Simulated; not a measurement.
## Al4B3P under compression: one row to predict

The structure comes from a proposed guess, relaxed at this level; another structure or a mixture of phases may lie lower.

Computed with an electronic-structure code, DFT PBE, scalar-relativistic, plane waves, PAW. Settings of the last relaxation (16-atom cell): 420 eV, 12×12×2 k points, Gaussian smearing of 0.10 eV, no spin polarisation.

```cif
data_structure
_symmetry_space_group_name_H-M 'P-3m1'
_symmetry_Int_Tables_number 164
_cell_length_a 3.0392
_cell_length_b 3.0392
_cell_length_c 23.8229
_cell_angle_alpha 90.000
_cell_angle_beta 90.000
_cell_angle_gamma 120.000
_cell_volume 190.56
loop_
_atom_site_label
_atom_site_type_symbol
_atom_site_symmetry_multiplicity
_atom_site_Wyckoff_symbol
_atom_site_fract_x
_atom_site_fract_y
_atom_site_fract_z
_atom_site_occupancy
Al1 Al 2 d 0.66667 0.33333 0.36032 1
Al2 Al 2 c 0.00000 0.00000 0.79239 1
Al3 Al 2 c 0.00000 0.00000 0.93064 1
Al4 Al 2 d 0.33333 0.66667 0.45358 1
B1 B 2 d 0.66667 0.33333 0.86303 1
B2 B 2 d 0.33333 0.66667 0.86044 1
B3 B 2 d 0.33333 0.66667 0.99934 1
P1 P 2 d 0.33333 0.66667 0.28180 1
```

The cell was set to several volumes, with shape and atoms relaxed at each where symmetry leaves them free. Pressure is positive in compression, and energies count from the lowest row. No row has a gap on its mesh.

| row | V (Å³/atom) | P (GPa) | ΔE (meV/atom) |
| --- | --- | --- | --- |
| 1 | 10.481 | 20.16 | 80.1 |
| 2 | 10.838 | 13.85 | 42.4 |
| 3 | 11.196 | ? | ? |
| 4 | 11.553 | 3.85 | 4.1 |
| 5 | 11.910 | -0.01 | 0.0 |
| 6 | 12.268 | -3.25 | 3.8 |
| 7 | 12.625 | -6.01 | 14.2 |
| 8 | 13.101 | -9.06 | 36.8 |

Question: Find B = −V·ΔP/ΔV from rows 4 and 6 and from rows 1 and 2, and from the two its slope B′ and its value B0 at zero pressure.

Answer: Rows 4 and 6 give −(11.553 + 12.268)/2 × (-3.25 − (3.85))/(12.268 − 11.553) = 118.3 GPa at a mean pressure of 0.30 GPa. Rows 1 and 2 give −(10.481 + 10.838)/2 × (13.85 − (20.16))/(10.838 − 10.481) = 188.4 GPa at a mean pressure of 17.00 GPa. So B′ = (188.4 − 118.3)/(17.00 − (0.30)) = 4.20 and B0 = 118.3 − 4.20 × (0.30) = 117.0 GPa. A third-order Birch–Murnaghan fit to all the energies gives B0 = 118.1 GPa and B′ = 4.6.

Question: Estimate the pressure and energy of row 3.

Answer: From row 5, V0 = 11.910 × (1 + (-0.01)/117.0) = 11.909 Å³/atom. Murnaghan's form P = (B0/B′)·[(V0/V)^B′ − 1] gives (117.0/4.20) × [(11.909/11.196)^4.20 − 1] = 8.25 GPa; the computed pressure is 8.45 GPa, so the estimate is off by -0.20 GPa. The work of compression from row 4, with the mean of the two pressures, gives ΔE = 4.1 + (8.25 + 3.85)/2 × (11.553 − 11.196)/160.2 × 1000 = 17.6 meV/atom (1 eV/Å³ = 160.2 GPa); the computed value is 17.7 meV/atom.

All volumes keep the k mesh of the relaxed cell. A later test with randomly moved atoms came back to the same energy, though modes that don't fit the test's cell weren't probed.

Wall-clock times with 16 atoms in the input, where recorded: PBE cell relaxation (2 runs), 49 s to 2.1 min each; PBE fixed-volume relaxation (7 runs), 95 s to 2.3 min each. They ran on one thread of Arm Neoverse V1. Launch command: `dft run input.yaml --threads 1 --pin off --max-ram 2560MiB --backend cpu --events-out ev --progress --plain --runs-dir out`. The times give a sense of scale, and aren't a controlled comparison. The hosts were shared with other jobs. The program was a development build.
